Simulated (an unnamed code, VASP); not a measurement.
**Two plane-wave programs on BeSe**

File INCAR:

```
  PREC = Accurate
  ENCUT = 520
  EDIFF = 1E-7
  ISMEAR = 0
  SIGMA = 0.05
  LREAL = False
  LASPH = True
  NELM = 100
  ALGO = Normal
  ISIF = 2
  LWAVE = False
  LCHARG = True
  LDIPOL = True
  IDIPOL = 3
  DIPOL = 0.5 0.5 0.356
  GGA = PE
  IVDW = 12
  LELF = True
  LVHAR = True
  LVACPOTAV = True
  NBANDS = 16
```

KPOINTS

```
regular mesh
0
Gamma
  9 9 1
```

File POSCAR:

```
BeSe
1.0
    3.6515731484      0.0000000000      0.0000000000
   -1.8257865742      3.1623551103      0.0000000000
    0.0000000000      0.0000000000     17.5014597708
Be Se
2 2
Direct
    0.3333333333      0.6666666667      0.2571631135
    0.5000000000      1.0000000000      0.4549026124
    0.6666666667      0.3333333333      0.2571214092
    0.8333333333      0.6666666667      0.4548609082
```

Input for the unnamed code:

```yaml
crystal:
  lattice:
    - [3.6515731484, 0.0, 0.0]
    - [-1.8257865742, 3.1623551103, 0.0]
    - [0.0, 0.0, 17.5014597708]
  atoms:
    - { symbol: Be, position: [0.3333333333, 0.6666666667, 0.2571631135] }
    - { symbol: Se, position: [0.6666666667, 0.3333333333, 0.2571214092] }
    - { symbol: Be, position: [0.5, 1.0, 0.4549026124] }
    - { symbol: Se, position: [0.8333333333, 0.6666666667, 0.4548609082] }
basis:
  ecutwfc: 420
kpoints:
  mp_grid: { grid: [9, 9, 1] }
hamiltonian:
  xc: pbe
  dispersion: d3bj
scf:
  occupations: { method: gaussian, width: 0.05 }
output:
  forces: true
  eigenvalues: true
efield:
  axis: 3
  dipole_correction: true
  ramp_width: 0.04
```

Alike in both runs: task single point; functional PBE; dispersion D3(BJ); k mesh 9 × 9 × 1; occupations gaussian, width 0.05 eV; no spin polarisation.

```csv
,VASP,unnamed code
version,VASP 6.6.1,unnamed code
potentials or method,"VASP PAW PBE potentials, release 64 (Be, Se)","scalar-relativistic, plane waves, PAW"
plane-wave cutoff (eV),520,420
valence electrons in the cell,16,36
```

|  | VASP | unnamed code | unnamed code less VASP |
| --- | --- | --- | --- |
| gap on the k mesh at the Fermi level (eV) | 2.87 | 2.87 | 0.000 |
| least direct gap on the mesh (eV) | 2.93 | 2.93 | -0.002 |
| rms of the force components (eV/Å) | 0.135 | 0.135 | -0.0005 |

The two sets of potentials don't hold the same shells in valence.

Run times:

|  | unnamed code | VASP |
| --- | --- | --- |
| wall time | 5.9 s | not given |
| run on | 1 thread | 1 core |
| processor | Intel Xeon 6975P-C (Granite Rapids) | Intel Xeon Platinum 8375C (Ice Lake) |
| launch command | `dft run input.yaml --threads 1 --pin off --max-ram 3072MiB --backend cpu --events-out ev --progress --plain --runs-dir out` | `mpirun -np 1 vasp_std > vasp.out` |

Each run was timed once on a shared host, so it is rough. A time includes anything else that the run computed. The unnamed code was a development build. These times show the scale of the cost.
